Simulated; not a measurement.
## Pressure against volume in SnGeP6

It was reached by relaxing an invented guess, and it needn't be the stable form of this composition.

The calculation used an electronic-structure code, DFT PBE, scalar-relativistic, plane waves, PAW. The final run on the 8-atom cell used 420 eV, a Γ-centred 6×6×6 mesh, 0.10 eV smearing and no spin polarisation.

```cif
data_structure
_symmetry_space_group_name_H-M 'R3m:H'
_symmetry_Int_Tables_number 160
_cell_length_a 7.2895
_cell_length_b 7.2895
_cell_length_c 10.4591
_cell_angle_alpha 90.000
_cell_angle_beta 90.000
_cell_angle_gamma 120.000
_cell_volume 481.30
loop_
_atom_site_label
_atom_site_type_symbol
_atom_site_symmetry_multiplicity
_atom_site_Wyckoff_symbol
_atom_site_fract_x
_atom_site_fract_y
_atom_site_fract_z
_atom_site_occupancy
Sn1 Sn 3 a 0.33333 0.66667 0.42052 1
Ge1 Ge 3 a 0.33333 0.66667 0.90352 1
P1 P 9 b 0.17488 0.34976 0.11174 1
P2 P 9 b 0.02776 0.51388 0.21370 1
```

The cell was set to several volumes, with shape and atoms relaxed at each where symmetry leaves them free. Pressure is positive in compression, and energies count from the lowest row. No row has a gap on its mesh.

```tsv
row	V (Å³/atom)	P (GPa)	ΔE (meV/atom)
1	17.648	6.94	45.7
2	18.249	4.61	24.5
3	18.851	?	?
4	19.453	1.29	2.4
5	20.054	0.02	0.0
6	20.656	-1.04	1.8
7	21.258	-1.93	7.4
8	22.060	-2.86	19.4
```

Problem. Find B = −V·ΔP/ΔV from rows 4 and 6 and from rows 1 and 2, and from the two its slope B′ and its value B0 at zero pressure.

Solution. Rows 4 and 6 give −(19.453 + 20.656)/2 × (-1.04 − (1.29))/(20.656 − 19.453) = 38.8 GPa at a mean pressure of 0.12 GPa. Rows 1 and 2 give −(17.648 + 18.249)/2 × (4.61 − (6.94))/(18.249 − 17.648) = 69.6 GPa at a mean pressure of 5.78 GPa. So B′ = (69.6 − 38.8)/(5.78 − (0.12)) = 5.44 and B0 = 38.8 − 5.44 × (0.12) = 38.1 GPa. A third-order Birch–Murnaghan fit to all the energies gives B0 = 38.6 GPa and B′ = 4.8.

Problem. Estimate the pressure and energy of row 3.

Solution. From row 5, V0 = 20.054 × (1 + (0.02)/38.1) = 20.065 Å³/atom. Murnaghan's form P = (B0/B′)·[(V0/V)^B′ − 1] gives (38.1/5.44) × [(20.065/18.851)^5.44 − 1] = 2.83 GPa; the computed pressure is 2.93 GPa, so the estimate is off by -0.10 GPa. The work of compression from row 4, with the mean of the two pressures, gives ΔE = 2.4 + (2.83 + 1.29)/2 × (19.453 − 18.851)/160.2 × 1000 = 10.1 meV/atom (1 eV/Å³ = 160.2 GPa); the computed value is 10.3 meV/atom.

All volumes keep the k mesh of the relaxed cell. A later test with randomly moved atoms came back to the same energy, though modes that don't fit the test's cell weren't probed.

Wall times with 8 atoms in the input, where recorded: PBE cell relaxation (2 runs), 33 s to 2.7 min each; PBE fixed-volume relaxation (7 runs), 1.7 to 3.1 min each. They ran on one thread of Intel Xeon Platinum 8259CL (Skylake/Cascade Lake). Launch command: `dft run input.yaml --threads 1 --pin off --max-ram 2560MiB --backend cpu --events-out ev --progress --plain --runs-dir out`. The times give a sense of scale, and aren't a controlled comparison. The hosts were shared, and the program was a development build.
